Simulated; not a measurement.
Ga2O3:

```
Ga O
1.0
     2.68302   -1.54994    0.00000
     2.68302    1.54994    0.00000
    -0.02214    0.00000    7.68807
Ga O
2 3
Cartesian
  3.5715 0.0000 2.3862
  1.7724 0.0000 5.3019
  -0.0111 0.0000 3.8440
  3.5673 0.0000 6.3323
  1.7766 0.0000 1.3558
```

The cell was built by a generator and needn't be a form met in nature.

- Program: an electronic-structure code
- Task: single point
- Functional: PBE
- Potentials or basis: all-electron LAPW, scalar-relativistic
- Cutoff: 389 eV (chosen from the basis error)
- Basis error allowed: 0.001 eV/atom
- k mesh: 10 × 10 × 4
- Occupations: fermi-dirac, width 0.05 eV
- Spin: no spin polarisation

On this cell: pressure -18.8 GPa; largest force 3.507 eV/Å; band gap on the k mesh 1.48 eV, direct.

The same run follows on a disturbed copy (atoms moved at random, drawn with an rms of 0.05 Å):

```
Ga O
1.0
     2.68302   -1.54994    0.00000
     2.68302    1.54994    0.00000
    -0.02214    0.00000    7.68807
Ga O
2 3
Direct
  0.67083 0.67222 0.31096
  0.32817 0.34117 0.68494
  0.01153 0.99202 0.49752
  0.68502 0.65739 0.81572
  0.35082 0.32068 0.17908
```

Q: What changes?

A: The energy moves by -31.4 meV/atom; pressure -17.6 GPa; largest force 3.321 eV/Å; band gap on the k mesh 1.54 eV, direct.

Forces on the atoms (eV/Å):
```
Ga  -0.043 -0.137 -2.773
Ga   0.093 -0.203  2.686
O   -0.012 -0.127  0.016
O   -0.091  0.266 -3.244
O    0.053  0.200  3.315
```

Stress tensor (GPa, compression positive):
```
-16.64  -0.14  -0.38
 -0.14 -16.20   0.17
 -0.38   0.17 -19.84
```

Caveats: so large a pressure means that the cell lies far from this level's equilibrium, or that cutoff or potentials fall short (some runs); forces of over 1 eV/Å show positions far from the minimum, so gaps and moduli don't describe the material at rest (some runs).

A k mesh can miss the band edges.

Cost: of two timed runs behind this (PBE single point; inputs of 5 atoms), the shorter took 1.7 min of wall time and the longer 4.2 min, on 4 threads of Intel Xeon at 2.5 GHz (Skylake/Cascade Lake). Launch command: `dft run input.yaml --threads 4 --pin off --max-ram 12288MiB --backend cpu --events-out ev --progress --plain --runs-dir out`. The hosts were shared with other jobs. The program was a development build.
